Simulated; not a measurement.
**Ga started on a Sn site and Ga started on a Sn site, 6.89 Å apart on the ideal sites in chalcopyrite ZnSnP2, 64 atoms, charge 0**

All numbers come from an electronic-structure code (PAW, plane waves, no spin–orbit coupling) at the single k point (¼, ¼, ¼) without its symmetry partners. The atoms were relaxed with PBEsol in a fixed cell; other functionals are single points on those atoms unless said otherwise. The valence top and gap of the host come from its small cell on a dense mesh, with the band extrema sought between the mesh points, lined up by the mean potential, PBEsol gap 0.80 eV, r²SCAN gap 1.29 eV.

Cell: a = 11.244 Å, b = 11.244 Å, c = 11.281 Å, α = 90.00°, β = 90.00°, γ = 90.00°.

Nearest atoms after relaxation, from the placed atom (for vacancies from the middle of the vacant sites): P at 2.37 Å, P at 2.38 Å, P at 2.39 Å, P at 2.40 Å.

Chemical potentials μ are those of reference phases of the elements at zero temperature by the same functional (the usual solids, diamond for C, grey Sn, and the molecules H2, N2, O2, F2, Cl2, Br2 and S8).

```tsv
functional	E(defect) − E(host) − Σ nμ + q·E_VBM (eV)	monopole (eV)	alignment (eV)	formation energy at E_F = VBM (eV)	moment (μB)	wall time, shared host
PBEsol	0.07	0.00	0.00	0.07	0.0	7.8 s on NVIDIA GB200 (relaxation)
r²SCAN	-0.07	0.00	0.00	-0.07	0.0	8.7 s on NVIDIA GB200
```

r²SCAN one-electron levels near the gap (the ten most localised at most), from the host's valence top:

```csv
level (eV),spin,filling,atoms sharing it,element of the atom with most weight
-0.28,up,0.97,49.2,spread
-0.28,down,0.96,49.4,spread
-0.21,down,0.03,49.3,spread
-0.21,up,0.04,49.9,spread
1.56,up,0.00,55.9,spread
1.56,down,0.00,56.1,spread
```

The charge may sit partly in a band of the host, at the cell's one k point and not at the band edge; then the formation energy is too high and the charge correction doesn't apply as it stands.

All elements are taken at their own reference at once; growth conditions shift these energies, within the limits that competing phases set.

One k point and a cell of this size can leave errors of several tenths of an eV in such numbers.
